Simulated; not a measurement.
Structures of Ba2H6Os: which is lowest?

Plane-wave DFT with scalar-relativistic PAW potentials, cutoff 500 eV, Γ-centred meshes chosen by cell and gap, Gaussian smearing with energies taken to zero width. Every cell was relaxed (cell and atoms) in a run of its own, within the symmetry of its start. Functional: r2SCAN.

Relaxed structures (starts from databases or built by putting these elements on another compound's sites):
A. P-3m1, 9 atoms in the computed cell, a = 5.357 Å, c = 4.940 Å; sites (symmetry × multiplicity) Ba 3m. × 2, H .m. × 6, Os -3m. × 1; start: built
B. P-62m, 9 atoms in the computed cell, a = 6.015 Å, c = 3.394 Å; sites (symmetry × multiplicity) Ba -6.. × 2, H m2m × 3 + m2m × 3, Os -62m × 1; start: built

Question: Rank them by energy. Could pressure change the order?

Answer:
| structure | group | E − E(lowest) (meV/atom) | V (Å³/atom) | gap on mesh (eV) |
| --- | --- | --- | --- | --- |
| A | P-3m1 | 0.0 | 13.64 | 1.94 |
| B | P-62m | 524 | 11.82 | 0.00 |

A is lowest, 524 meV/atom under B. B is denser by 1.82 Å³/atom, so pressure favours it: ΔE/ΔV, with ΔE in eV and 1 eV/Å³ = 160.2 GPa, gives about 46 GPa for equal enthalpy if both cells were rigid; at such pressures compression changes ΔV much, so this is a scale only. Other structures may lie lower than all of these, and vibrations aren't counted.

Spin-orbit coupling is left out, which matters for the bands of heavy elements.

Of two timed runs behind this (r2SCAN cell relaxation; inputs of 9 atoms), the shorter needed 78 s of wall time and the longer 4.2 min, on one thread of Arm Neoverse V1. Launch command: `dft run input.yaml --threads 1 --pin off --max-ram 2560MiB --backend cpu --events-out ev --progress --plain --runs-dir out`. The hosts were shared, and the program was a development build.
